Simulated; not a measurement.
**Energy ranking of BeSi structures**

Theory: DFT PBE, scalar-relativistic, plane waves, PAW. Settings: cutoff 420 eV, Γ-centred meshes spaced at most about 0.3 Å⁻¹, and about 0.25 Å⁻¹ or finer for metals (2π included), Gaussian smearing. No spin polarisation.

Formation energies are uncorrected and refer to the elements' standard structures at the same level.

All energies are static (0 K, no zero-point motion). The comparison covers the computed candidates alone.

Invented guesses were relaxed alike, and ends that match in structure were merged. ΔE counts from the first row. Coordination counts Si atoms around Be (those within 1.25 times the shortest such distance or 1.15 times the sum of covalent radii; the shortest distance is added where it is long for a bond). The ends were matched against large subsets of the Crystallography Open Database and the Materials Project, so a missing match doesn't prove that a structure is unreported.

```json
{"#": "1", "reached from": "CuPt (L1_1) type (R-3m)", "type and space group": "CuPt (L1_1), R-3m (No. 166)", "atoms": "2", "Å³/atom": "11.8", "coordination": "Be 6", "ΔE (meV/atom)": "0", "gap on mesh (eV)": "0.00", "in databases": "no match"}
{"#": "2", "reached from": "CuAu (L1_0) type (P4/mmm)", "type and space group": "CuAu (L1_0), P4/mmm (No. 123)", "atoms": "2", "Å³/atom": "11.1", "coordination": "Be 8 from 2.5 Å", "ΔE (meV/atom)": "18", "gap on mesh (eV)": "0.00", "in databases": "no match"}
{"#": "3", "reached from": "random cell", "type and space group": "rock salt, Fm-3m (No. 225)", "atoms": "2", "Å³/atom": "12.9", "coordination": "Be 6", "ΔE (meV/atom)": "211", "gap on mesh (eV)": "0.00", "in databases": "no match"}
{"#": "4", "reached from": "random cell", "type and space group": "P6/mmm (No. 191)", "atoms": "2", "Å³/atom": "13.0", "coordination": "Be 2", "ΔE (meV/atom)": "323", "gap on mesh (eV)": "0.00", "in databases": "no match"}
```

The lowest: Space group R-3m (No. 166), trigonal, a = 2.795 Å, c = 10.478 Å. Around Be lie 6 Si at 2.38 Å and 6 Be at 2.80 Å; Si is surrounded by 6 Be at 2.38 Å and 6 Si at 2.80 Å. Its energy over the elements is +0.37 eV/atom. The separate elements lie lower, so it is unstable against them. An observed structure of this formula, if there is one, may be missing.

```cif
data_structure
_symmetry_space_group_name_H-M 'R-3m:H'
_symmetry_Int_Tables_number 166
_cell_length_a 2.7955
_cell_length_b 2.7955
_cell_length_c 10.4780
_cell_angle_alpha 90.000
_cell_angle_beta 90.000
_cell_angle_gamma 120.000
_cell_volume 70.91
loop_
_atom_site_label
_atom_site_type_symbol
_atom_site_symmetry_multiplicity
_atom_site_Wyckoff_symbol
_atom_site_fract_x
_atom_site_fract_y
_atom_site_fract_z
_atom_site_occupancy
Be1 Be 3 a 0.00000 0.00000 0.00000 1
Si1 Si 3 b 0.66667 0.33333 0.83333 1
```

The second: Space group P4/mmm (No. 123), tetragonal, a = 2.548 Å, c = 3.434 Å. Be is surrounded by 8 Si at 2.49 Å and 4 Be at 2.55 Å; Si is surrounded by 8 Be at 2.49 Å and 4 Si at 2.55 Å. Counting Si atoms around Be, the first has Be 6 and the second has Be 8 from 2.5 Å. The second holds Si–Si nets (shortest 2.55 Å); in the first the shortest Si–Si distance is 2.80 Å, near bonding range too. Cells relaxed within their symmetry can be saddle points. Some structure types and database cells were kept out of the candidates from the start, so a known form may be missing.
